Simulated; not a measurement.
Crystal: TaTe.

```
Ta Te
1.0
     3.61695    0.00000    0.00000
     0.00000    3.61695    0.00000
     0.00000    0.00000    3.61695
Ta Te
1 1
Direct
  0.00000 0.00000 0.00000
  0.50000 0.50000 0.50000
```

The cell was built by a generator and needn't be a form met in nature.

Below is the output of the program for this cell. Logs are shortened: lines on timing, memory, paths and dates and some standing lists are left out, and cuts for length are marked.

```text
Warning: RAYON_NUM_THREADS=2 ignored (pool sized by the plan → 2); use --threads N
Engine: dft, x86_64-unknown-linux-gnu
Pseudopotentials: kind: paw
Pseudopotential: Ta, paw, valence charge 13, recommended cutoff 420 eV (normal), Ta.paw
Pseudopotential: Te, paw, valence charge 16, recommended cutoff 420 eV (normal), Te.paw
Functional definition: PBEsol
  exchange = pbesol_x
  correlation = pbesol_c
Crystal: 2 atoms, lattice volume = 47.318 Å³
Basis set: ecut = 420 eV, 925 PW (Γ), exchange–correlation on 50×50×50 points (8 copies of the dense FFT grid, shifted against one another)
Bands: 19, of which v1, the nominal top of the filled ones, is band 15 counted from 1 (14 counted from 0)
Symmetry: 48 space group operations
Space group: Pm-3m (ITA 221), of the structure as read, at distance tolerance 3.6e-5 Å
k-points: 10 of 125
Non-local potential: Ta, projectors of the file, l = 0: 3, l = 1: 2, l = 2: 2, l = 3: 1
Non-local potential: Te, projectors of the file, l = 0: 2, l = 1: 2, l = 2: 2, l = 3: 2
PAW form: soft (Blöchl's): semilocal exchange-correlation on the pseudo side does not see the compensation charge
PAW frozen core: Ta, regenerated for the run's functional, and the local potential with it (the file was generated under x = pbe(κ = 0.804, μ = 0.2195149727645171), c = pbe(β = 0.06672455060314922))
PAW frozen core: Te, regenerated for the run's functional, and the local potential with it (the file was generated under x = pbe(κ = 0.804, μ = 0.2195149727645171), c = pbe(β = 0.06672455060314922))
PAW one-centre angular grid: Ta, 590 points (default); XC on 64 Gauss nodes
PAW one-centre angular grid: Te, 590 points (default); XC on 64 Gauss nodes
Initial density: superposition of atomic densities (neutral atoms: chi_scale 0, normalization atom), corrected by the library's trained network
Initial wavefunctions: pseudopotential atomic-orbital guess
[... 83 lines left out ...]
--- Forces (eV/Å), atoms counted from 1 ---
  atom   1  Ta    -0.00000000     0.00000000     0.00000000
  atom   2  Te     0.00000000    -0.00000000    -0.00000000
  max |Σ_I F_I| component: 2.17e-29 eV/Å
--- Stress (GPa, compression-positive) ---
      -20.392601       0.000000       0.000000
       -0.000000     -20.392601      -0.000000
        0.000000      -0.000000     -20.392601
  P = ⅓ Tr σ = -20.3926 GPa (-203.926 kbar)
--- Band table (eV; the first three rows and the last of 10) ---
  k-point 0: bands = ["-54.2418", "-23.0089", "-23.0089", "-22.9938", "-22.9938", "-22.9938", "-20.6264", "-20.6264", "-20.6264", "0.8854", "12.4322", "12.4322", "13.0955", "13.0955", "13.0955", "15.0767", "15.7011", "15.7011", "15.7011"]
  k-point 1: bands = ["-54.2412", "-23.0088", "-23.0040", "-22.9961", "-22.9961", "-22.9937", "-20.6524", "-20.6227", "-20.6227", "1.2654", "9.9356", "12.6353", "12.6362", "12.6362", "13.9162", "15.7570", "16.4971", "16.4971", "17.2267"]
  k-point 2: bands = ["-54.2402", "-23.0085", "-22.9998", "-22.9998", "-22.9961", "-22.9934", "-20.6940", "-20.6167", "-20.6167", "2.0948", "7.4908", "12.1031", "12.1031", "13.0258", "15.8509", "15.9726", "18.0890", "18.0890", "18.5326"]
  k-point 9: bands = ["-54.2369", "-23.0052", "-23.0052", "-23.0034", "-22.9886", "-22.9886", "-20.6750", "-20.6718", "-20.6718", "3.6403", "9.1719", "9.1719", "9.6692", "14.2859", "15.1239", "15.1239", "17.6992", "17.6992", "18.2035"]
--- Elastic constants: 2 strain directions × 2 members + reference (group order 48) ---
  dense FFT box of the reference and of every strained cell: 25×25×25
  strains applied: 11, 23; error gains: componentwise 1.00 (the most a stress slope's error grows in a printed constant), spectral 1.73 (1 for all six strains in a standard setting)
  C = ∂σ_k/∂η_j (tension-positive GPa; Voigt order 11 22 33 23 13 12):
       113.899     19.743     19.743     -0.000     -0.000     -0.000
        19.743    113.899     19.743     -0.000     -0.000     -0.000
        19.743     19.743    113.899     -0.000     -0.000     -0.000
         0.000     -0.000      0.000     37.213     -0.000      0.000
         0.000      0.000     -0.000      0.000     37.213      0.000
        -0.000      0.000     -0.000      0.000      0.000     37.213
  reference stress σ⁰ (GPa):     20.393     20.393     20.393      0.000     -0.000      0.000
  C* (energy form; C + prestress term) asymmetry max|C*_kj − C*_jk| = 9.264e-17 GPa — a small one proves nothing (zero by symmetry where the batch's group is 432, −43m or m−3m); a large one is finite-difference/SCF noise where every solve meets its electron count
  moduli (Voigt/Reuss/Hill, GPa): K = 51.13/51.13/51.13   G = 41.16/40.62/40.89   E = 96.85   ν = 0.184
  mechanically stable: yes (min eigenvalue of sym C = 37.21 GPa)
  strain η (Voigt 11):  stress-route row diagonal C_11 = 113.90 GPa, energy-path curvature d²(F+E_count+ΔE)/dδ²/Ω₀ = 113.90 GPa
         δ    σ_11 (GPa)             F (eV)   n_scf  n_hpsi   n_pw
    -2.000e-3      20.1631      -16707.1900809       8    6138    935   relax 0 steps, max|allowed force component| 2.13e-29 eV/Å
     2.000e-3      20.6187      -16707.1659859       6    4970    940   relax 0 steps, max|allowed force component| 3.94e-31 eV/Å
  strain η (Voigt 23):  stress-route row diagonal C_44 = 37.21 GPa, energy-path curvature d²(F+E_count+ΔE)/dδ²/Ω₀ = 27.01 GPa
         δ    σ_23 (GPa)             F (eV)   n_scf  n_hpsi   n_pw
    -2.000e-3      -0.0744      -16707.1780823       7    9182    941   relax 0 steps, max|allowed force component| 3.16e-30 eV/Å
     2.000e-3       0.0744      -16707.1780823       6    7623    941   relax 0 steps, max|allowed force component| 3.35e-30 eV/Å
```

Q: Write the input and the command behind it.

A: Elastic constants with PBEsol, no spin polarisation. The files as run (others can give the same):

input.yaml
```yaml
crystal:
  lattice:
    - [3.61694559, 0.0, 0.0]
    - [0.0, 3.61694559, 0.0]
    - [0.0, 0.0, 3.61694559]
  atoms:
    - { symbol: Ta, position: [0.0, 0.0, 0.0] }
    - { symbol: Te, position: [0.5, 0.5, 0.5] }
hamiltonian:
  xc: pbesol
  pseudopotentials: { kind: paw }
kpoints:
  mp_grid: { grid: [5, 5, 5] }
scf:
  occupations: { method: fermi_dirac, width: 0.05 }
output:
  forces: true
  stress: true
elastic:
  mode: relaxed_ion
  stencil: two_point
```

Potentials or basis: built-in PAW.
Launch:
```console
$ dft run input.yaml --threads 2 --pin off --max-ram 5632MiB --backend cpu --events-out ev --progress --plain --runs-dir out
```

Caveat: the cell is more than 3 GPa from zero pressure, which shifts response properties; elastic constants of metals need much finer meshes, so these are rough; so large a pressure means that the cell lies far from this level's equilibrium, or that cutoff or potentials fall short; the PAW data sets come from PBE, with cores solved anew for the run's functional, which leaves a small shift of forces and pressure.

Time and hardware: the PBEsol elastic-constant run behind this (2 atoms in its input) needed 4.1 s on 2 threads of Intel Xeon at 2.7 GHz, with a peak memory of 0.37 GiB. The host was shared, so the time is rough. The program was a development build.
